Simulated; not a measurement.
## La on a Se site in LaSe, calculated

All numbers are calculated (PBEsol, no spin polarisation, no spin-orbit coupling; PAW set soft_2, 420 eV, k-mesh 3×3×3), not measured.

The relaxed host crystal (no gap at this level of theory):

```xyz
2
Lattice="0.0000 3.0097 3.0097 3.0097 0.0000 3.0097 3.0097 3.0097 0.0000" Properties=species:S:1:pos:R:3 pbc="T T T"
La    3.0097    3.0097    3.0097
Se    0.0000    0.0000    0.0000
```

Supercell of 32 atoms, rows of the matrix [[1,1,-3],[-3,1,1],[1,1,1]] times the cell vectors; La on a Se site at (0.000, 0.000, 0.000) in fractions of the cell above. Atoms are relaxed at the host's cell.

Distances from the La atom (Å), by shell of the perfect crystal:

```csv
shell,perfect crystal,"relaxed, charge 0"
6 La,3.01,3.02
```

```tsv
charge	gap of the cell on the mesh (eV)
0	0.00
```

Formation energy of the neutral defect: 7.11 eV, taking atoms from and to the elements' standard states (no corrections for gases), so it belongs to those chemical potentials alone.

Relaxed cell at charge 0:

```
LaSe La_Se charge 0
1.0
    -6.0195   -6.0195    6.0195
     6.0195   -6.0195   -6.0195
     6.0195    6.0195    6.0195
La Se
17 15
Direct
  0.2500 0.7492 0.4992
  0.9992 0.7492 0.7500
  0.5000 0.5000 0.5000
  0.2500 0.5000 0.7500
  0.0000 0.5000 0.0000
  0.7500 0.7500 0.0000
  0.5000 0.7500 0.2500
  0.9992 0.0000 0.4992
  0.7500 0.2500 0.5000
  0.5008 0.2508 0.7500
  0.2500 0.2508 0.0008
  0.0000 0.2500 0.2500
  0.7500 0.5000 0.2500
  0.7500 0.0000 0.7500
  0.5008 0.0000 0.0008
  0.2500 0.0000 0.2500
  0.2500 0.0000 0.7500
  0.9989 0.0000 0.0011
  0.5011 0.7489 0.7500
  0.2500 0.7489 0.0011
  0.9989 0.7489 0.2478
  0.7500 0.0000 0.2500
  0.5011 0.0000 0.4989
  0.9989 0.2511 0.7500
  0.7500 0.5000 0.7500
  0.5011 0.5022 0.0011
  0.2500 0.5000 0.2500
  0.9989 0.4978 0.4989
  0.7478 0.7489 0.4989
  0.7522 0.2511 0.0011
  0.5011 0.2511 0.2522
  0.2500 0.2511 0.4989
```

Caveats: small supercell, so energies and levels can be off by tenths of an eV; the atoms kept the symmetry of the start, so a distorted state could lie lower.

Wall time of the runs, where recorded: PBEsol cell relaxation (2 atoms), 2.9 s; PBEsol single point (32 atoms), 22 s; PBEsol relaxation (32 atoms), 62 s. They ran on 8 threads of Arm Neoverse V1. Launch command: `dft run input.yaml --threads 8 --pin off --max-ram 14336MiB --backend cpu --events-out ev --progress --plain --runs-dir out`. This isn't a like-for-like benchmark. The machines were shared with other jobs. The program was a development build.
